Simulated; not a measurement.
**G0W0 run on BaO (Fm-3m)**

Level of theory: G0W0@PBE, full frequency by contour deformation, soft PAW set, first generation, band sums completed-dev.

Input files:

```yaml
crystal:
  lattice:
    - [0.0, 2.5484, 2.5484]
    - [2.5484, 0.0, 2.5484]
    - [2.5484, 2.5484, 0.0]
  atoms:
    - { symbol: Ba, position: [0.0, 0.0, 0.0] }
    - { symbol: O, position: [0.5, 0.5, 0.5] }
basis:
  precision: f64
  xc_grid: 2
kpoints:
  mp_grid: { grid: [4, 4, 4], shift: [0, 0, 0] }
hamiltonian:
  xc: pbe
  dispersion: none
  pseudopotentials: { kind: paw }
magnetization:
  spin_polarized: false
scf:
  lower_state_search: "off"
  max_iter: 200
  occupations: { method: fixed }
  convergence: { dr2_threshold: "1e-10 eV" }
output: {}
gw:
  n_empty_bands: 87
  ecut_chi: 200
  ecutfock_ratio: 2
  qp_bands: [v1, c1]
  screening: { model: contour_deformation }
  band_sum: completed
```

Linearised quasiparticle energies, zero at the top filled Kohn-Sham level among these points. VB is the top filled band, CB the lowest empty one. Points in brackets are given in fractions of the reciprocal vectors. The wave cutoff came out at 420 eV.

| k | band | ε_KS (eV) | Σx − Vxc (eV) | Σc (eV) | Z | ε_QP (eV) |
| --- | --- | --- | --- | --- | --- | --- |
| Γ | VB | -1.40 | -5.18 | 3.22 | 0.73 | -2.83 |
| Γ | CB | 4.29 | 5.18 | -4.73 | 0.82 | 4.67 |
| (0, -0.5, -0.5) | VB | 0.00 | -4.57 | 2.59 | 0.75 | -1.49 |
| (0, -0.5, -0.5) | CB | 0.82 | 4.40 | -4.22 | 0.83 | 0.98 |

The gap (direct at k = (0, -0.5, -0.5)) opens from 0.82 eV to 2.46 eV.

Electronic (ion-clamped) dielectric constant on this mesh, from the head of the inverse dielectric matrix: 4.5.

Soft PAW datasets can miss an all-electron G0W0 gap by more than 5 %. This ran on a trial build of the method. The cell is a model at fixed atoms and needn't be the relaxed known crystal. Spin-orbit coupling is left out. The mesh is coarse, so these are values at the stated settings, not converged ones. The response is still cut, so the gap isn't quite at its basis limit. The build that completes the sums treats q → 0 its own way, which shifts gaps on a coarse mesh by up to tenths of an eV. The gap is read on the mesh, and the crystal's band edges can lie off it. Meshes this coarse can overestimate the dielectric constant by a tenth and more.
